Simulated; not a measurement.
Level of theory: DFT PBE, scalar-relativistic, plane waves, PAW. All cells share a 420 eV cutoff and Γ-centred k meshes spaced at most about 0.3 Å⁻¹ (about 0.25 or finer for metals, 2π included). No spin polarisation.

All energies are static (0 K, no zero-point motion).

Two forms of Zr4Cl were relaxed alike.

A.

Space group I4/mmm (No. 139). a = 5.133 Å, b = 5.133 Å, c = 8.251 Å, α = 90.00°, β = 90.00°, γ = 90.00°
```csv
atom,site,symmetry,x,y,z
Zr,4e,4mm,0.5000,0.5000,0.1997
Zr,4c,mmm.,0.0000,0.5000,0.0000
Cl,2a,4/mmm,0.0000,0.0000,0.0000
```

B.

Space group Cmmm (No. 65). a = 7.906 Å, b = 8.241 Å, c = 3.420 Å, α = 90.00°, β = 90.00°, γ = 90.00°
| atom | site | symmetry | x | y | z |
| --- | --- | --- | --- | --- | --- |
| Zr | 4h | 2mm | 0.7471 | 0.0000 | 0.5000 |
| Zr | 4i | m2m | 0.5000 | 0.8009 | 0.0000 |
| Cl | 2a | mmm | 0.0000 | 0.0000 | 0.0000 |

Question: Which is lower in energy, and by how much?

Answer: A is lower, by 17 meV/atom. A has space group I4/mmm (No. 139), 21.7 Å³/atom and no gap on its mesh; B has space group Cmmm (No. 65), 22.3 Å³/atom and no gap. In A, around Zr on a site of symmetry 4mm lie 1 Cl at 2.48 Å, 4 Zr at 3.05 Å, 1 Zr at 3.30 Å and 8 Zr at 3.57–3.72 Å; Zr on a site of symmetry mmm has 2 Cl at 2.57 Å, 4 Zr at 3.05 Å and 8 Zr at 3.57–3.63 Å; around Cl lie 6 Zr at 2.48–2.57 Å. In B, around Zr on a site of symmetry 2mm lie 2 Cl at 2.63 Å, 4 Zr at 3.07 Å, 2 Zr at 3.42 Å and 4 Zr at 3.62 Å; Zr on a site of symmetry m2m is surrounded by 1 Cl at 2.48 Å, 4 Zr at 3.07 Å, 3 Zr at 3.28–3.42 Å and 4 Zr at 3.62 Å; Cl has 2 Zr at 2.48 Å and 4 Zr at 2.63 Å. Both come from invented guesses. The lowest form computed isn't among them: it has space group P-3m1 (No. 164), 24.0 Å³/atom and lies 192 meV/atom below the best shown.

For metals, differences of a few meV/atom aren't resolved. A magnetic state wasn't ruled out in cells without spin, among them I4/mmm, Cmmm. Cells relaxed within their symmetry can be saddle points. Some structure types and database cells were kept out of the candidates from the start, so a known form may be missing.
